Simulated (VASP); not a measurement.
Wanted: the native input for a VASP 6.6.1 run.

```
Task                   : electric field gradients
Functional             : PBE
Potentials or basis    : VASP PAW PBE potentials, release 64 (Hf_pv, Si)
Cutoff                 : 520 eV
k mesh                 : 12 × 12 × 12
Occupations            : fermi-dirac, width 0.05 eV
Spin                   : no spin polarisation
Dipole correction      : no
Further INCAR settings : ALGO = Normal; EDIFF = 1e-08; NBANDS = 14
```

The structure of HfSi lies in POSCAR:

```
HfSi
1.0
    0.0000000000      3.0687582266      3.0687582266
    3.0687582266      0.0000000000      3.0687582266
    3.0687582266      3.0687582266      0.0000000000
Hf Si
1 1
Direct
    0.0000000000      0.0000000000      0.0000000000
    0.2500000000      0.2500000000      0.2500000000
```

The cell comes from a database or a generator and needn't be the stable form of this composition.

The cell isn't the ideal one: volume scaled by 1.04, PAW files.

These files were run (other wordings do the same):

INCAR

```
SYSTEM = HfSi
  PREC = Accurate
  ENCUT = 520
  EDIFF = 1E-8
  ISMEAR = -1
  SIGMA = 0.05
  LREAL = .FALSE.
  LASPH = .TRUE.
  NELM = 100
  ALGO = Normal
  ISIF = 2
  LWAVE = .FALSE.
  LCHARG = .FALSE.
  GGA = PE
  LEFG = .TRUE.
  NBANDS = 14
```

KPOINTS

```
regular mesh
0
G
  12 12 12
  0 0 0
```

Potentials or basis: VASP PAW PBE potentials, release 64 (Hf_pv, Si).

Launch:

```sh
$ cat potpaw_PBE.64/Hf_pv/POTCAR potpaw_PBE.64/Si/POTCAR > POTCAR
$ mpirun -np 1 vasp_std > vasp.out
```

Results of the run:

| Quantity | Value |
| --- | --- |
| Pressure | -2.5 GPa |
| Band gap on the k mesh | 0.18 eV, direct |

Caveat: spin-orbit coupling is left out, which moves the levels of the heavy elements.

Run time: 44 s on 1 thread of Intel(R) Xeon(R) Platinum 8488C (Sapphire Rapids), with other jobs on the host, peak memory 0.21 GiB.
